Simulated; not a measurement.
All numbers below come from DFT PBE, scalar-relativistic, plane waves, PAW. The screen uses 420 eV, coarse Γ-centred meshes (up to 0.6 Å⁻¹ on the start cell), Gaussian smearing of 0.2 eV, tolerances of 0.08 eV/Å and 0.8 GPa and 16 steps at most, with the symmetry of each start kept. No spin polarisation. Energies are free energies per atom, good to about 0.1 eV/atom between metallic cells, end volumes are rough, and groups of ends are read at 0.1 Å.

Two unrelaxed guesses for Be6S:

A.

```xyz
7
Lattice="2.1667 1.2509 3.9747 -2.1667 1.2509 3.9747 0.0000 -2.5019 3.9747" Properties=species:S:1:pos:R:3 pbc="T T T"
Be    0.6228   -1.3662    4.8901
Be   -1.4945    0.1438    4.8901
Be   -0.8718   -1.2224    7.0340
Be    1.4945   -0.1438    7.0340
Be   -0.6228    1.3662    7.0340
Be    0.8718    1.2224    4.8901
S     0.0000    0.0000    0.0000
```

B.

```xyz
7
Lattice="0.0000 3.3859 3.3859 3.3859 0.0000 3.3859 3.3859 3.3859 0.0000" Properties=species:S:1:pos:R:3 pbc="T T T"
Be    0.7067    0.7067    0.7067
Be    2.6792    2.6792    0.7067
Be    2.6792    0.7067    2.6792
Be    0.7067    2.6792    2.6792
Be    3.3859    3.3859    3.3859
Be    5.0789    5.0789    5.0789
S     1.6930    1.6930    1.6930
```

Question: Which is lower as given, and which after relaxing?

Answer: As given, B is lower by 1.27 eV/atom. Relaxed, A is lower by 0.55 eV/atom, so the order turns round. A goes from R-3 at 9.2 Å³/atom to R-3 at 10.4 Å³/atom and gains 2.07 eV/atom. B goes from F-43m at 11.1 Å³/atom to F-43m at 13.7 Å³/atom and gains 0.25 eV/atom. The closest pair in A goes from Be–S at 1.59 Å to Be–Be at 2.23 Å. The closest pair in B goes from Be–S at 1.71 Å to Be–S at 1.91 Å. At the end: counting Be atoms around S (those within 1.25 times the shortest such distance or 1.15 times the sum of covalent radii), A has S 6 and B has S 4.

Run times: of two of the runs behind this (PBE cell relaxation; inputs of 7 atoms), the shorter took 15 s of wall time and the longer 63 s, on one thread of Intel Xeon at 2.5 GHz (Skylake/Cascade Lake). Launch command: `dft run input.yaml --threads 1 --pin off --max-ram 2560MiB --backend cpu --events-out ev --progress --plain --runs-dir out`. The hosts were shared, and the program was a development build.
